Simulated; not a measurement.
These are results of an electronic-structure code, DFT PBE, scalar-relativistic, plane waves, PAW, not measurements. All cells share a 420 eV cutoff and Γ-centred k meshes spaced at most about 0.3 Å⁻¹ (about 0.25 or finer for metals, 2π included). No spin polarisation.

Each guess is relaxed in cell and atoms at zero pressure, on a coarse mesh first where it starts far from rest and then on a converged one. The steps can't lower the symmetry of the start, but it can rise. Energies are static (0 K, no zero-point motion).

Two unrelaxed guesses for Hf2SnS2:

A.

```
CELL_PARAMETERS angstrom
3.12557 -3.13047 0.00000
3.12557 3.13047 0.00000
-3.06085 0.00000 5.90798
ATOMIC_POSITIONS crystal
Hf 0.61111 0.61111 0.22422
Hf 0.38889 0.38889 0.77578
Sn 0.00000 0.00000 0.00000
S 0.24740 0.75260 0.50000
S 0.75260 0.24740 0.50000
```

B.

```
CELL_PARAMETERS angstrom
-1.85191 1.85191 7.24681
1.85191 -1.85191 7.24681
1.85191 1.85191 -7.24681
ATOMIC_POSITIONS crystal
Hf 0.75000 0.25000 0.50000
Hf 0.25000 0.75000 0.50000
Sn 0.00000 0.00000 0.00000
S 0.34346 0.34346 0.00000
S 0.65654 0.65654 0.00000
```

Question: Do they relax into the same structure? If not, which is lower?

Answer: No. B ends lower, by 103 meV/atom. A: C2/m at 23.1 Å³/atom → I4/mmm at 21.5 Å³/atom; B: I4/mmm at 19.9 Å³/atom → I4/mmm at 21.2 Å³/atom. Counting S atoms around Hf and Sn (those within 1.25 times the shortest such distance or 1.15 times the sum of covalent radii; the shortest distance is added where it is long for a bond), the end of A has Hf 4, Sn 8 from 3.7 Å and the end of B has Hf 4, Sn 10 from 3.4 Å. End of A. Conventional cell: a = 4.158 Å, c = 12.462 Å. Hf is surrounded by 4 S at 2.55 Å, 1 Hf at 3.26 Å and 4 Sn at 3.36 Å; Sn has 8 Hf at 3.36 Å and 8 S at 3.75 Å; S is surrounded by 4 Hf at 2.55 Å, 4 S at 2.94 Å and 4 Sn at 3.75 Å. End of B. Conventional cell: a = 4.671 Å, c = 9.699 Å. Around Hf lie 4 S at 2.53 Å, 4 Hf at 3.30 Å and 4 Sn at 3.37 Å; Sn is surrounded by 8 Hf at 3.37 Å, 2 S at 3.39 Å and 8 S at 3.61 Å; around S lie 4 Hf at 2.53 Å, 1 S at 2.93 Å, 1 Sn at 3.39 Å and 4 Sn at 3.61 Å.

Ends held by symmetry can be saddle points. Neither end is the lowest form computed: that has space group P-3m1 (No. 164) and lies 9 meV/atom below the better end. These runs have no spin–orbit coupling, which can matter for Hf. Some types were kept out of the candidates beforehand, so the set may lack a known form.
